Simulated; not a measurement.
Computed with an electronic-structure code, DFT PBE, scalar-relativistic, plane waves, PAW. All cells share a 420 eV cutoff and Γ-centred k meshes spaced at most about 0.3 Å⁻¹ (about 0.25 or finer for metals, 2π included). Spin is collinear.

These are static total energies at zero pressure.

Compare these two cells of ScTiSe3, each relaxed at this level.

A. (parallel moments up to 0.8 μB)

Space group R32:H (No. 155). a = 6.630 Å, b = 6.630 Å, c = 10.587 Å, α = 90.00°, β = 90.00°, γ = 120.00°
```csv
atom,site,symmetry,x,y,z
Sc,3b,32,0.3333,0.6667,0.1667
Ti,3a,32,0.0000,0.0000,0.0000
Se,9d,.2,0.0000,0.3655,0.0000
```

B. (parallel moments up to 0.6 μB)

Space group P4mm (No. 99). a = 4.691 Å, b = 4.691 Å, c = 6.226 Å, α = 90.00°, β = 90.00°, γ = 90.00°
```tsv
atom	site	symmetry	x	y	z
Sc	1b	4mm	0.5000	0.5000	0.6258
Ti	1a	4mm	0.0000	0.0000	0.2423
Se	2c	2mm.	0.5000	0.0000	0.4091
Se	1a	4mm	0.0000	0.0000	0.8618
```

**Question.** Which would you expect to be lower, and how large is the difference?

**Answer.** B is lower, by 76 meV/atom. A has space group R32 (No. 155), 26.9 Å³/atom and no gap on its mesh; B has space group P4mm (No. 99), 27.4 Å³/atom and no gap. Counting Se atoms around Sc and Ti (those within 1.25 times the shortest such distance or 1.15 times the sum of covalent radii), A has Sc 6, Ti 3 and B has Sc 4, Ti 5. In A, Sc is surrounded by 6 Se at 2.75 Å; around Ti lie 3 Se at 2.42 Å; around Se lie 1 Ti at 2.42 Å and 2 Sc at 2.75 Å. In B, Sc is surrounded by 4 Se at 2.71 Å; around Ti lie 1 Se at 2.37 Å and 4 Se at 2.57 Å; Se on a site of symmetry 2mm has 2 Ti at 2.57 Å and 2 Sc at 2.71 Å; 1 more site not described. Both come from invented guesses.

The magnetic state reached may not be the lowest. Cells relaxed within their symmetry can be saddle points. Some types were kept out of the candidates beforehand, so the set may lack a known form.
